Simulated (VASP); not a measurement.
## C9N: single point with LDA

The system is C9N, a slab with vacuum.

```
C N
1.0
     7.39800    0.00000    0.00000
    -3.69900    6.40686    0.00000
     0.00000    0.00000   11.00000
C N
18 2
Cartesian
  0.0335 0.0175 0.9949
  1.2612 0.6775 0.9538
  -1.2255 2.1165 0.9751
  -0.0047 2.8643 1.2573
  -2.3961 4.2488 0.9109
  -1.1964 4.9766 0.8991
  2.4913 -0.0079 0.8929
  3.7171 0.7104 0.8983
  1.3113 2.0974 1.2179
  2.5315 2.8330 0.9979
  0.0344 4.3015 0.9854
  1.2266 4.9982 0.9882
  4.9465 0.0069 0.9357
  6.1825 0.7095 0.9837
  3.7317 2.1346 0.8956
  4.9754 2.8306 0.8883
  2.4711 4.2662 1.2044
  3.7805 4.9834 1.1124
  0.6673 2.4385 2.4545
  3.1791 4.5998 2.4071
```

The cell was built by a generator and needn't be a form met in nature.

- Program: VASP 6.6.1
- Task: single point
- Functional: LDA
- Potentials or basis: VASP PAW LDA potentials, release 64 (C, N)
- Cutoff: 520 eV
- k mesh: 2 × 2 × 1
- Occupations: gaussian, width 0.05 eV
- Spin: no spin polarisation

```
Largest force          : 0.374 eV/Å
Band gap on the k mesh : 0.14 eV, indirect (least direct gap 0.27 eV)
```

Forces in eV/Å, atoms in the order of the input:
```
C    0.007 -0.024  0.083
C    0.010  0.006  0.027
C    0.020  0.002 -0.017
C   -0.077  0.057 -0.145
C    0.042  0.004 -0.111
C    0.014  0.003 -0.082
C    0.014  0.005 -0.020
C    0.007  0.018 -0.004
C    0.096 -0.048 -0.094
C    0.008  0.012  0.001
C    0.025 -0.020 -0.074
C    0.005 -0.005 -0.063
C    0.009  0.003 -0.005
C    0.015 -0.018  0.044
C    0.016  0.012  0.006
C    0.013  0.007 -0.024
C   -0.109 -0.034 -0.087
C    0.114  0.023 -0.029
N   -0.027 -0.001  0.281
N   -0.205 -0.003  0.313
```

Levels at points of the mesh, in eV from the valence-band top:
| k point | band 39 | band 40 | band 41 | band 42 | band 43 | band 44 |
| --- | --- | --- | --- | --- | --- | --- |
| (0.00, 0.00, 0.00) | -0.50 | -0.24 | 0.00 | 0.45 | 0.77 | 1.85 |
| (0.50, 0.00, 0.00) | -1.45 | -0.29 | -0.04 | 0.23 | 1.20 | 2.66 |
| (0.00, 0.50, 0.00) | -1.37 | -0.91 | -0.31 | 0.40 | 1.98 | 2.17 |
| (0.50, 0.50, 0.00) | -1.23 | -0.27 | -0.18 | 0.14 | 1.30 | 2.33 |

Wall time 3 min on 1 thread of Intel(R) Xeon(R) Platinum 8488C (Sapphire Rapids), on a shared host, peak memory 0.45 GiB.

Caveat: the k mesh is coarse (spacing up to 0.49 Å⁻¹), so the values aren't converged. Expect the measured gap to be larger: semilocal functionals such as LDA lack the derivative discontinuity.
